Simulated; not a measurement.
# CdB2Te4: reading a single point

```
CELL_PARAMETERS angstrom
0.00000 5.89624 0.00000
5.89624 0.00000 0.00000
2.94812 2.94812 -5.71431
ATOMIC_POSITIONS crystal
Cd 0.00000 0.00000 0.00000
B 0.75000 0.25000 0.50000
B 0.50000 0.50000 0.00000
Te 0.39500 0.40500 0.73000
Te 0.59500 0.12500 0.27000
Te 0.87500 0.86500 0.73000
Te 0.13500 0.60500 0.27000
```

The numbers come from plane-wave PAW DFT: PBE, no spin polarisation, 420 eV, 5×5×5 Γ-centred k points, fermi-dirac occupations (width 0.1 eV). Nothing was relaxed.

Problem. What is the formation energy?

Solution. 0.30 eV an atom against the elements' usual phases (free molecules for gases, crystals otherwise, with no correction for O₂ or N₂), so at this geometry it isn't bound against them. Relaxing would lower it.

Problem. What does the stress say?

Solution. The pressure is -3.8 GPa (compression positive), so with the atoms held at these fractions the cell would first shrink; the forces are large, so a full relaxation may end otherwise.

Problem. Metal or insulator? Give the gap.

Solution. The gap is 1.01 eV, indirect (the least direct gap found is 1.19 eV). A semilocal functional usually gives too small a gap.

Problem. What is the character of the valence top and the conduction bottom?

Solution. Within 0.7 eV of the edges, the states project mainly on Te p (85 %) below the gap and on Te p (50 %) and B s (30 %) above it.

Problem. Where is the largest force?

Solution. The largest is on Te4 (and as large on other atoms): 2.00 eV/Å, components (0.53, 1.87, 0.48). It makes 58° with the line to a nearest neighbour, B3 at 2.49 Å.

Origin: a known structure type with other elements, at an estimated volume, so it need not be a known compound. Caveats: no spin-orbit coupling, which can shift this gap by tenths of an eV; atoms or cell far from equilibrium.

Cost: the run behind this (7 atoms in its input) took 96 s of wall time on one thread (processor not recorded). The program was a development build.
